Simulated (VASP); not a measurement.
# TiO (P4/mmm) in VASP: further runs

One crystal, TiO, is run at these levels: PBE; tasks: single point, relaxation of cell and atoms.

Everything below comes from runs of VASP 6.6.1. Logs are shortened: lines on timing, memory, paths and dates and some standing lists are left out, and cuts for length are marked.

### Step 1. The crystal as given

Symmetry: P4/mmm, No. 123, tetragonal system. Conventional cell: a = 3.009 Å, b = 3.009 Å, c = 3.680 Å, α = 90.00°, β = 90.00°, γ = 90.00°. Around Ti (site symmetry 4/mmm) lie 2 O at 1.84 Å. O (site symmetry 4/mmm) is surrounded by 2 Ti at 1.84 Å.

The cell was built by a generator and needn't be a form met in nature.

### Step 2. Single point, PBE (supercell [5, 5, 4], atoms moved at random, drawn with an rms of 0.05 Å)

INCAR

```
ALGO     = Normal         # electronic algorithm
EDIFF    = 1E-5           # SCF threshold, eV
ENCUT    = 520            # plane-wave cutoff, eV
GGA      = PE             # functional
ISIF     = 2              # what is computed and relaxed
ISMEAR   = 0              # smearing method
LASPH    = T              # aspherical terms in the spheres
LCHARG   = F              # write CHGCAR
LREAL    = Auto         
LUSENCCL = F            
LWAVE    = F              # write WAVECAR
NBANDS   = 1006           # bands
NELM     = 100            # most SCF steps
NSIM     = 4            
PREC     = Accurate       # precision mode
SIGMA    = 0.05           # smearing width, eV
```

KPOINTS

```
k-points
0
Gamma
  1 1 1
```

POSCAR

```
TiO
1.0
   15.0469500000      0.0000000000      0.0000000000
    0.0000000000     15.0469500000      0.0000000000
    0.0000000000      0.0000000000     14.7216800000
Ti O
100 100
Direct
    0.0006890000      0.0016380000      0.0006730000
   -0.0025980000      0.0018050000      0.2509100000
   -0.0010710000      0.0011590000      0.5007430000
    0.0005860000      0.0000570000      0.7511140000
   -0.0014680000      0.1996750000     -0.0009820000
    0.0011940000      0.2000790000      0.2494040000
[... 192 lines left out ...]
    0.7970440000      0.7990780000      0.6238850000
    0.8025120000      0.8007470000      0.8717790000
```

Potentials or basis: VASP PAW PBE potentials, release 64 (Ti_sv, O).

Command:

```sh
cat potpaw_PBE.64/Ti_sv/POTCAR potpaw_PBE.64/O/POTCAR > POTCAR
mpirun -np 1 vasp_gam > vasp.out
```

OUTCAR:

```text
EDIFF = 1E-5
   ENCUT = 520
   GGA = PE
   ISIF = 2
   ISMEAR = 0
   LASPH = T
   LREAL = Auto
   NELM = 100
   PREC = Accurate

 ion  position               nearest neighbor table
   1  0.001  0.002  0.001- 104 1.81 101 1.82
   2  0.997  0.002  0.251- 102 1.82 101 1.87
   3  0.999  0.001  0.501- 103 1.84 102 1.86
   4  0.001  0.000  0.751- 103 1.85 104 1.87
   5  0.999  0.200  0.999- 108 1.84 105 1.84
   6  0.001  0.200  0.249- 105 1.84 106 1.85
[... 53 lines left out ...]
  60  0.398  0.801  0.753- 160 1.78 159 1.88
  61  0.601  0.000  0.998- 164 1.81 161 1.90
  62  0.606  0.002  0.248- 161 1.78 162 1.87  82 2.88
  63  0.598  0.000  0.497- 162 1.80 163 1.88
  64  0.600  0.999  0.752- 164 1.81 163 1.88
  65  0.602  0.195  0.000- 165 1.85 168 1.87
  66  0.597  0.202  0.250- 166 1.77 165 1.84
  67  0.601  0.198  0.504- 167 1.74 166 1.96
  68  0.604  0.198  0.751- 168 1.80 167 1.89
[... 11 lines left out ...]
  80  0.602  0.799  0.748- 179 1.79 180 1.90
  81  0.800  1.000  0.000- 181 1.81 184 1.86
  82  0.797  0.004  0.249- 181 1.85 182 1.89  62 2.88
  83  0.797  0.001  0.499- 182 1.80 183 1.86
  84  0.801  0.999  0.750- 184 1.83 183 1.83
  85  0.800  0.199  0.001- 188 1.83 185 1.85
  86  0.799  0.198  0.250- 185 1.81 186 1.85
  87  0.801  0.200  0.498- 186 1.81 187 1.84
  88  0.801  0.196  0.748- 187 1.83 188 1.90
[... 110 lines left out ...]
 199  0.797  0.799  0.624-  99 1.85 100 1.85
 200  0.803  0.801  0.872- 100 1.80  97 1.86

  LATTYP: Found a simple tetragonal cell.
 ALAT       =    15.0469500000
 C/A-ratio  =     0.9783829946

  Lattice vectors:

 A1 = (  15.0469500000,   0.0000000000,   0.0000000000)
 A2 = (   0.0000000000,  15.0469500000,   0.0000000000)
 A3 = (   0.0000000000,   0.0000000000,  14.7216800000)

Analysis of symmetry for initial positions (statically):
=====================================================================
 Subroutine PRICEL returns:
 Original cell was already a primitive cell.

 Routine SETGRP: Setting up the symmetry group for a
 simple tetragonal supercell.

 Subroutine GETGRP returns: Found  1 space group operations
 (whereof  1 operations were pure point group operations)
 out of a pool of 16 trial point group operations.

The static configuration has the point symmetry C_1 .

Analysis of symmetry for dynamics (positions and initial velocities):
=====================================================================
 Subroutine PRICEL returns:
 Original cell was already a primitive cell.

 Routine SETGRP: Setting up the symmetry group for a
 simple tetragonal supercell.

 Subroutine GETGRP returns: Found  1 space group operations
 (whereof  1 operations were pure point group operations)
 out of a pool of 16 trial point group operations.

The dynamic configuration has the point symmetry C_1 .

 Subroutine INISYM returns: Found  1 space group operations
 (whereof  1 operations are pure point group operations),
 and found     1 'primitive' translations

----------------------------------------------------------------------------------------

                                     Primitive cell

  volume of cell :    3333.1459

  direct lattice vectors                    reciprocal lattice vectors
    15.046950000  0.000000000  0.000000000     0.066458651  0.000000000  0.000000000
     0.000000000 15.046950000  0.000000000     0.000000000  0.066458651  0.000000000
     0.000000000  0.000000000 14.721680000     0.000000000  0.000000000  0.067927030

  length of vectors
    15.046950000 15.046950000 14.721680000     0.066458651  0.066458651  0.067927030

  position of ions in fractional coordinates (direct lattice)
     0.000689000  0.001638000  0.000673000
     0.997402000  0.001805000  0.250910000
     0.998929000  0.001159000  0.500743000
     0.000586000  0.000057000  0.751114000
     0.998532000  0.199675000  0.999018000
     0.001194000  0.200079000  0.249404000
[... 143 lines left out ...]
     0.400109000  0.401764000  0.379343000
     0.401820000  0.399441000  0.625077000
   k-points           NKPTS =      1   k-points in BZ     NKDIM =      1   number of bands    NBANDS=   1006
   number of dos      NEDOS =    301   number of ions     NIONS =    200
   total plane-waves  NPLWV = ******
   dimension x,y,z NGX =   112 NGY =  112 NGZ =  112
   dimension x,y,z NGXF=   224 NGYF=  224 NGZF=  224
   ions per type =             100 100
   NGX,Y,Z   is equivalent  to a cutoff of  12.37, 12.37, 12.65 a.u.
   NGXF,Y,Z  is equivalent  to a cutoff of  24.75, 24.75, 25.30 a.u.
 SYSTEM =  unknown system
   PREC   = accura    normal or accurate (medium, high low for compatibility)
   ISTART =      0    job   : 0-new  1-cont  2-samecut
   ICHARG =      2    charge: 1-file 2-atom 10-const
   ISPIN  =      1    spin polarized calculation?
   LNONCOLLINEAR =      F non collinear calculations
   LSORBIT =      F    spin-orbit coupling
   LASPH  =      T    aspherical Exc in radial PAW
   ENCUT  =  520.0 eV  38.22 Ry    6.18 a.u.  27.98 27.98 27.37*2*pi/ulx,y,z
   NELM   =    100;   NELMIN=  2; NELMDL= -5     # of ELM steps
   EDIFF  = 0.1E-04   stopping-criterion for ELM
   LREAL  =      T    real-space projection
   EDIFFG = 0.1E-03   stopping-criterion for IOM
   NSW    =      0    number of steps for IOM
   IBRION =     -1    ionic relax: 0-MD 1-quasi-New 2-CG
   NFREE  =      0    steps in history (QN), initial steepest desc. (CG)
   ISIF   =      2    stress and relaxation
   ISYM   =      2    0-nonsym 1-usesym 2-fastsym
   POTIM  = 0.5000    time-step for ionic-motion
   TEBEG  =    0.0;   TEEND  =   0.0 temperature during run
   PSTRESS=    0.0 pullay stress
   NELECT =    1800.0000    total number of electrons
   NUPDOWN=      -1.0000    fix difference up-down
   EMIN   =  10.00;   EMAX   =-10.00  energy-range for DOS
   EFERMI =   0.00;   METHOD = LEGACY
   ISMEAR =     0;   SIGMA  =   0.05  broadening in eV -4-tet -1-fermi 0-gaus
   EFERMI_NEDOS =   21; number of points for ismear=-14 and -15
   IALGO  =     38    algorithm
   IMIX   =      4    mixing-type and parameters
     AMIX     =   0.40;   BMIX     =  1.00
     AMIX_MAG =   1.60;   BMIX_MAG =  1.00
  volume/ion in A,a.u.               =      16.67       112.47
  Fermi-wavevector in a.u.,A,eV,Ry     =   1.333156  2.519299 24.181692  1.777304
  Thomas-Fermi vector in A             =   2.462036
   LORBIT       =      0    0 simple, 1 ext, 2 COOP (PROOUT), +10 PAW based schemes
   GGA     = PE    functional components
   LHFCALC =     F    Hartree Fock is set to
   AEXX    =    0.0000 exact exchange contribution
   IVDW    =     0    specifies the selected vdW correction
   LEPSILON=     F    determine dielectric tensor
   LRPA    =     F    only Hartree local field effects (RPA)
 non-spin polarized calculation
 Gauss-broadening in eV      SIGMA  =   0.05
  energy-cutoff  :      520.00
  volume of cell :     3333.15
 maximum number of plane-waves:     44872
 NGX is ok and might be reduce to   112
   NGX = 55   NGY = 55   NGZ = 55

 number of electron    1800.0000029 magnetization

 Free energy of the ion-electron system (eV)
  ---------------------------------------------------
  ext. energy  EPLUGINS =         0.00000000
  ---------------------------------------------------
  free energy    TOTEN  =     -1570.76465371 eV

  energy without entropy =    -1570.18874647  energy(sigma->0) =    -1570.47670009

 E-fermi :   3.8644     XC(G=0):  -9.7837

 val. band max:        3.8613985364   @ k =   0.0000   0.0000   0.0000
 cond. band min:       3.8667709023   @ k =   0.0000   0.0000   0.0000
 fundamental gap:      0.0053723659
 Fermi energy:         3.8644382841

 k-point     1 :       0.0000    0.0000    0.0000
  band No.  band energies     occupation
      1     -53.4831      2.00000
      2     -53.4740      2.00000
      3     -53.4683      2.00000
      4     -53.4570      2.00000
      5     -53.4482      2.00000
      6     -53.4470      2.00000
[... 904 lines left out ...]
    911       3.9266      0.07867
    912       3.9298      0.06450
 [bands above 912 left out]

------------------------ aborting loop because EDIFF is reached ----------------------------------------

  FORCE on cell =-STRESS in cart. coord.  units (eV):
  Direction    XX          YY          ZZ          XY          YZ          ZX
  --------------------------------------------------------------------------------------
  -------------------------------------------------------------------------------------
  Total        1.4857885      1.2959414     49.5183316      0.0091404     -0.1469451      0.2438410
  in kB        0.7141892      0.6229334     23.8024826      0.0043936     -0.0706336      0.1172096
  external PRESSURE =       8.3798684 kB  Pullay stress =       0.0000000 kB

 VOLUME and BASIS-vectors are now :
 -----------------------------------------------------------------------------
  energy-cutoff  :      520.00
  volume of cell :     3333.15
      direct lattice vectors                 reciprocal lattice vectors
    15.046950000  0.000000000  0.000000000     0.066458651  0.000000000  0.000000000
     0.000000000 15.046950000  0.000000000     0.000000000  0.066458651  0.000000000
     0.000000000  0.000000000 14.721680000     0.000000000  0.000000000  0.067927030

 POSITION                                       TOTAL-FORCE (eV/Angst)
 -----------------------------------------------------------------------------------
      0.01037      0.02465      0.00991        -0.072288      0.180106      0.168463
     15.00786      0.02716      3.69382        -0.149309      0.169223     -0.449712
     15.03083      0.01744      7.37178        -0.089456      0.129323     -0.130558
      0.00882      0.00086     11.05766        -0.141335      0.137418      0.116969
     15.02486      3.00450     14.70722        -0.052166      0.055637      0.358510
      0.01797      3.01058      3.67165         0.183124      0.044761      0.163191
[... 192 lines left out ...]
     11.99308     12.02369      9.18464         0.008609     -0.134772     -0.614888
     12.07536     12.04880     12.83405         0.008533     -0.164580      0.127086
 -----------------------------------------------------------------------------------
    total drift:                                0.070469     -0.121059      0.027222

  FREE ENERGIE OF THE ION-ELECTRON SYSTEM (eV)
  ---------------------------------------------------
  free  energy   TOTEN  =     -1570.7646537050 eV

  energy  without entropy=    -1570.1887464655  energy(sigma->0) =    -1570.47670009
```

Run time: 6.4 min. Hardware: 1 × NVIDIA H100 80GB with 1 thread of AMD EPYC 7R13 (Zen 3), shared host; peak memory 3.1 GiB.

What came out:

```
Free energy            : -1570.7647 eV
Pressure               : 0.8 GPa
Largest force          : 2.252 eV/Å
Band gap on the k mesh : 0.01 eV
```

Levels at points of the mesh, in eV from the valence-band top:
| k point | band 897 | band 898 | band 899 | band 900 | band 901 | band 902 | band 903 | band 904 | band 905 | band 906 |
| --- | --- | --- | --- | --- | --- | --- | --- | --- | --- | --- |
| (0.00, 0.00, 0.00) | -0.01 | -0.01 | -0.01 | 0.00 | 0.00 | 0.01 | 0.01 | 0.01 | 0.01 | 0.02 |

Caveat: the k mesh is coarse (spacing up to 0.43 Å⁻¹), so the values aren't converged; an odd mesh through Γ misses points on the zone boundary, where band edges often lie; forces of over 1 eV/Å show positions far from the minimum, so gaps and moduli don't describe the material at rest.

### Step 3. Relaxation of cell and atoms, PBE, target pressure 2 GPa, at which the enthalpy is minimised

INCAR

```
SYSTEM = TiO
PREC = Accurate
ENCUT = 600
EDIFF = 1E-6
ISMEAR = -1
SIGMA = 0.05
LREAL = .False.
LASPH = .True.
NELM = 60
ALGO = Fast
ISIF = 3
LWAVE = .False.
LCHARG = .False.
GGA = PE
IBRION = 2
NSW = 60
EDIFFG = -0.01
PSTRESS = 20
```

KPOINTS

```
Automatic mesh
0
Gamma
  9 9 7
  0 0 0
```

POSCAR

```
TiO
1.0
    3.0093900000      0.0000000000      0.0000000000
    0.0000000000      3.0093900000      0.0000000000
    0.0000000000      0.0000000000      3.6804200000
Ti O
1 1
Direct
    0.0000000000      0.0000000000      0.0000000000
    0.0000000000      0.0000000000      0.5000000000
```

Potentials or basis: VASP PAW PBE potentials, release 64 (Ti_sv, O).

Command:

```sh
cat potpaw_PBE.64/Ti_sv/POTCAR potpaw_PBE.64/O/POTCAR > POTCAR
mpirun -np 1 vasp_std > vasp.out
```

It took 2.1 min on 1 thread of Intel Xeon Platinum 8488C (Sapphire Rapids), shared host; peak memory 0.17 GiB.

Results (log left out):

```yaml
Free_energy: -15.7852 eV
Relaxed_volume: 16.06 Å³/atom
Relaxed_cell: a = 2.956 Å, b = 2.956 Å, c = 3.675 Å, α = 90.00°, β = 90.00°, γ = 90.00°
Space_group_after_relaxing_to_0.05_Å: P4/mmm (No. 123)
Energy_change_on_relaxing_the_enthalpy_is_what_falls: +3.5 meV/atom
Ionic_steps: 13
Pressure_after_relaxing: 1.9 GPa
Band_gap_on_the_k_mesh: none (metal or under the smearing width)
```

The path:
```
step  energy change (eV)  largest force (eV/Å)  pressure (GPa)  volume (Å³)
   1              0.0000                0.0000            0.26        33.33
   2              0.0063                0.0000            2.68        32.47
   3              0.0056                0.0000            2.68        32.52
   4              0.0062                0.0000            2.51        32.27
   5              0.0076                0.0000            2.31        32.09
   6              0.0128                0.0000            2.14        31.75
   7              0.0086                0.0000            2.30        32.00
   8              0.0085                0.0000            2.35        32.01
   9              0.0080                0.0000            2.33        32.05
  10              0.0083                0.0000            2.26        32.02
  11              0.0075                0.0000            2.12        32.09
  12              0.0066                0.0000            1.88        32.16
  13              0.0070                0.0000            1.92        32.12
```

Final structure:
```
CELL_PARAMETERS angstrom
2.95640 0.00000 0.00000
0.00000 2.95640 0.00000
0.00000 0.00000 3.67527
ATOMIC_POSITIONS crystal
Ti 0.00000 0.00000 0.00000
O 0.00000 0.00000 0.50000
```

Levels at points of the mesh, in eV from the Fermi level:
```csv
k point,band 7,band 8,band 9,band 10,band 11,band 12
"(0.00, 0.00, 0.00)",-2.66,-1.70,-1.70,-0.59,2.12,2.12
```

Caveat: the cell is relaxed towards a set pressure, so the enthalpy falls and the energy may rise; semilocal functionals often make such compounds metallic where correlation or magnetic order opens a gap, which also shifts bond lengths.
